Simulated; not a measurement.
All numbers below come from an electronic-structure code, DFT PBE, scalar-relativistic, plane waves, PAW. Settings: cutoff 420 eV, Γ-centred meshes spaced at most about 0.3 Å⁻¹ (2π included), Gaussian smearing. No spin polarisation in the final relaxations.

All energies are static (0 K, no zero-point motion).

Compare these two cells of Sn₂GeO₃, each relaxed at this level.

A.

```
Sn Ge O
1.0
     3.79016    0.00000    0.00000
     0.00000    3.79016    0.00000
     0.00000    0.00000   14.73163
Sn Ge O
4 2 6
Direct
  0.00000 0.00000 0.07897
  0.00000 0.00000 0.40419
  0.00000 0.00000 0.75214
  0.50000 0.50000 0.59098
  0.50000 0.50000 0.25710
  0.50000 0.50000 0.93153
  0.00000 0.50000 0.99798
  0.00000 0.50000 0.32346
  0.00000 0.50000 0.67111
  0.50000 0.00000 0.99798
  0.50000 0.00000 0.32346
  0.50000 0.00000 0.67111
```

B.

```
Sn Ge O
1.0
     3.79171    0.00000    0.00000
     0.00000    3.79171    0.00000
     0.00000    0.00000   14.70271
Sn Ge O
4 2 6
Direct
  0.00000 0.50000 0.08080
  0.00000 0.50000 0.40774
  0.50000 0.00000 0.91920
  0.50000 0.00000 0.59226
  0.00000 0.50000 0.73951
  0.50000 0.00000 0.26049
  0.00000 0.00000 0.67280
  0.00000 0.00000 0.00000
  0.00000 0.00000 0.32720
  0.50000 0.50000 0.67280
  0.50000 0.50000 0.00000
  0.50000 0.50000 0.32720
```

Question: Which placement of the atoms is lower in energy, and by how much?

Answer: They are level within the accuracy (under 1 meV/atom apart). The two share one framework of sites and differ in which element sits where. A has space group P4mm (No. 99), 17.6 Å³/atom and a gap of 0.85 eV on its mesh; B has space group P4/nmm (No. 129), 17.6 Å³/atom and a gap of 0.84 eV. Counting O atoms around Ge and Sn (those within 1.25 times the shortest such distance or 1.15 times the sum of covalent radii), A and B both have Sn 4, Ge 4. In A, Sn on its first site has 4 O at 2.24 Å; Ge on its first site has 4 O at 2.13 Å; O on its first site has 2 Ge at 2.13 Å, 2 Sn at 2.24 Å and 4 O at 2.68 Å; 6 more sites not described. In B, Sn on its first site has 4 O at 2.24 Å; around Ge lie 4 O at 2.13 Å; O on a site of symmetry 2mm is surrounded by 2 Ge at 2.13 Å, 2 Sn at 2.24 Å and 4 O at 2.68 Å; 2 more sites not described. Both come from invented guesses. A third cell relaxed alike, in Pmn2_1, lies 12 meV/atom below the lower of the two.

No dispersion correction is applied, so the spacing and binding between layers, chains or molecules are poorly described (P4mm, P4/nmm), and this can change margins and order among such cells. Kohn–Sham gaps at this level usually fall short of measured ones. Cells relaxed within their symmetry can be saddle points.

Time and hardware: 3 of the runs behind this (PBE cell relaxation; inputs of 12 atoms) took 3.4 to 7.4 min of wall time each, on one thread of Intel Xeon at 2.7 GHz. Launch command: `dft run input.yaml --threads 1 --pin off --max-ram 2560MiB --backend cpu --events-out ev --progress --plain --runs-dir out`. The hosts were shared, so the times are rough. The program was a development build.
